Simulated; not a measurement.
**rocksalt-structured PaC: a workflow**

Level of theory: DFT, PBEsol, scalar-relativistic, collinear spin; plane waves to 420 eV with PAW datasets, 10×10×10 k-mesh, Gaussian smearing of 0.05 eV. The datasets are the program's generated set soft_2.

The start was a prototype's sites filled with these elements, not a measured cell.

Starting cell:

```cif
data_structure
_symmetry_space_group_name_H-M 'P 1'
_symmetry_Int_Tables_number 1
_cell_length_a 3.7041
_cell_length_b 3.7041
_cell_length_c 3.7041
_cell_angle_alpha 60.000
_cell_angle_beta 60.000
_cell_angle_gamma 60.000
_cell_volume 35.94
loop_
_atom_site_label
_atom_site_type_symbol
_atom_site_fract_x
_atom_site_fract_y
_atom_site_fract_z
_atom_site_occupancy
Pa1 Pa 0.50000 0.50000 0.50000 1
C1 C 0.00000 0.00000 0.00000 1
```

Starting moments (μB, in the order of the atoms): 1.0, 0.0.

The first steps of the search for zero pressure:

| run | level | k-mesh | kind | V (Å³/atom) | P (GPa) | gap on the mesh (eV) |
| --- | --- | --- | --- | --- | --- | --- |
| 1 | PBEsol | 10×10×10 | fixed cell | 17.97 | -18.0 | metal |
| 2 | PBEsol | 10×10×10 | fixed cell | 17.07 | -11.7 | metal |

(1) At which volume does PBEsol reach zero pressure?

Answer:

(1) About 16.0 Å³/atom, about 11 % under the start.

The steps that followed:

| run | level | k-mesh | kind | V (Å³/atom) | P (GPa) | E − E(final) (meV/atom) | gap on the mesh (eV) |
| --- | --- | --- | --- | --- | --- | --- | --- |
| 3 | PBEsol | 10×10×10 | fixed cell | 16.22 | -3.1 | 2.3 | metal |
| 4 | PBEsol | 10×10×10 | fixed cell | 15.96 | 0.1 | 0.0 | metal |

Cell and atoms are those of this level's equilibrium.

The final structure (symmetry read at 0.01 Å). It takes space group Fm-3m (No. 225, cubic). Conventional cell: a = 5.036 Å, b = 5.036 Å, c = 5.036 Å, α = 90.00°, β = 90.00°, γ = 90.00°. Pa (site symmetry m-3m) has 6 C at 2.52 Å as nearest neighbours. Around C (site symmetry m-3m) lie 6 Pa at 2.52 Å. (Neighbours are counted to 15 % beyond the shortest distance.)

```
atom  site  symmetry       x       y       z
  Pa    4b      m-3m  0.5000  0.0000  0.0000
   C    4a      m-3m  0.0000  0.0000  0.0000
```

At the final geometry the gap, band path included, is zero (metallic) and no site carries a moment. Against the elements' standard states, run alike and uncorrected, the formation energy is -0.45 eV/atom. The runs in the table took roughly 1 core-minutes.

**What lies behind the numbers.**

The calculation's cell holds 17 valence electrons, an odd number. Without magnetic order each band takes two, so one stays part-filled and the crystal must be a metal. (Only strong correlation, outside this picture, could make a Mott insulator of it.)

No spin–orbit coupling, a notable omission for heavy elements. The starting moments died out; a magnetic state reached from other starts isn't excluded.
